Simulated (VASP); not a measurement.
# BeSe: single point with PBEsol

Crystal: BeSe.

```
Be Se
1.0
    -0.02137    2.54943    2.54943
     2.54943   -0.02137    2.54943
     2.54943    2.54943   -0.02137
Be Se
1 1
Direct
  0.99948 0.99948 0.99948
  0.25052 0.25052 0.25052
```

The cell comes from a database or a generator and needn't be the stable form of this composition.

The cell isn't the ideal one: strained cell.

```yaml
Program: VASP 6.6.1
Task: single point
Functional: PBEsol
Potentials_or_basis: VASP PAW PBE potentials, release 64 (Be, Se)
Cutoff: 520 eV
k_mesh: 9 × 9 × 9
Occupations: gaussian, width 0.02 eV
Spin: no spin polarisation
```

```json
{
  "Pressure": "0.7 GPa",
  "Band gap on the k mesh": "2.45 eV, indirect (least direct gap 4.24 eV)"
}
```

Stress tensor (GPa, compression positive):
```
0.72 0.57 0.57
0.57 0.72 0.57
0.57 0.57 0.72
```

Levels at points of the mesh, in eV from the valence-band top:
| k point | band 1 | band 2 | band 3 | band 4 | band 5 | band 6 | band 7 | band 8 | band 9 |
| --- | --- | --- | --- | --- | --- | --- | --- | --- | --- |
| (0.00, 0.00, 0.00) | -13.99 | -0.10 | -0.10 | 0.00 | 4.24 | 4.86 | 4.86 | 5.03 | 11.90 |

It took 26 s on 1 thread of Intel(R) Xeon(R) Platinum 8488C (Sapphire Rapids) (shared host), peak memory 0.17 GiB.

Caveat: the PAW data sets were made with another functional, which shifts forces and pressure a little; an odd mesh through Γ misses points on the zone boundary, where band edges often lie.
